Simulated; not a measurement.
Two states of NiS

```
Ni S
1.0
     3.26676    0.03733   -0.05985
    -1.60105    2.95184    0.05876
    -0.09127    0.05078    5.01556
Ni S
2 2
Cartesian
  1.5495 2.8284 0.1157
  -1.5804 2.9700 2.5868
  0.0959 1.8892 1.6189
  1.4097 1.0146 3.9563
```

The numbers come from plane-wave PAW DFT: r2SCAN, 500 eV, 6×6×4 Γ-centred k points, fermi-dirac occupations (width 0.0212 eV). Nothing was relaxed.

State A: Ni1 up, Ni2 down (collinear spin). State B: no moments (no spin polarisation).

Problem. Which state is lower, and how do they differ?

Solution. State A is lower by 22.0 meV an atom at zero smearing.

| state | free energy (meV/atom) | largest moment in a small sphere (μB) | net moment (μB/cell) | gap on mesh (eV) | pressure (GPa) | largest force (eV/Å) |
| --- | --- | --- | --- | --- | --- | --- |
| A | 0.0 | 0.86 | 0.02 | metal | 24.4 | 2.85 |
| B | 21.7 | 0.00 | 0.00 | metal | 18.6 | 2.51 |

Origin: a cell with some sites substituted, so it need not be a known compound. Caveats: semilocal functionals often miss the gap of such magnets; the k mesh is coarse if the cell is a metal; atoms or cell far from equilibrium.

Timing: of two timed runs behind this (inputs of 4 atoms), the shorter took 2 min of wall time and the longer 3.4 min, on one thread (processor not recorded). The program was a development build.
